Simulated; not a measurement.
The calculation used an electronic-structure code, DFT PBE, scalar-relativistic, plane waves, PAW. Settings: cutoff 420 eV, Γ-centred meshes spaced at most about 0.3 Å⁻¹, and about 0.25 Å⁻¹ or finer for metals (2π included), Gaussian smearing. Spin is collinear in cells that carry moments; the others ran without spin or lost their moments.

All energies are static (0 K, no zero-point motion).

Compare these two cells of PdRhF₃, each relaxed at this level.

1. (no moments)

```
CELL_PARAMETERS angstrom
4.46852 0.00000 0.00000
-2.23426 3.86985 0.00000
0.00000 0.00000 8.00995
ATOMIC_POSITIONS crystal
Pd 0.33333 0.66667 0.50000
Pd 0.66667 0.33333 0.50000
Rh 0.33333 0.66667 0.00000
Rh 0.66667 0.33333 0.00000
F 0.33333 0.66667 0.24672
F 0.33333 0.66667 0.75328
F 0.66667 0.33333 0.75328
F 0.66667 0.33333 0.24672
F 0.00000 0.00000 0.50000
F 0.00000 0.00000 0.00000
```

2. (parallel moments up to 1.1 μB)

```
CELL_PARAMETERS angstrom
4.49473 0.00000 0.00000
-2.24737 3.89255 0.00000
0.00000 0.00000 8.04886
ATOMIC_POSITIONS crystal
Pd 0.33333 0.66667 0.50000
Pd 0.66667 0.33333 0.50000
Rh 0.33333 0.66667 0.00000
Rh 0.66667 0.33333 0.00000
F 0.33333 0.66667 0.24487
F 0.33333 0.66667 0.75513
F 0.66667 0.33333 0.75513
F 0.66667 0.33333 0.24487
F 0.00000 0.00000 0.50000
F 0.00000 0.00000 0.00000
```

Problem. Which magnetic state is lower, and by how much?

Solution. Cell 2 is lower, by 22 meV/atom. The two are one arrangement of atoms in two magnetic states, so this is the energy between those states, with the strain that each brings. Cell 1 has space group P6/mmm (No. 191), 13.9 Å³/atom and no gap on its mesh; cell 2 has space group P6/mmm (No. 191), 14.1 Å³/atom and no gap. Both come from invented guesses.

The k mesh leaves some 4 meV/atom of noise in the energy of each metallic cell. Another magnetic order may lie lower. Cells relaxed within their symmetry can be saddle points.
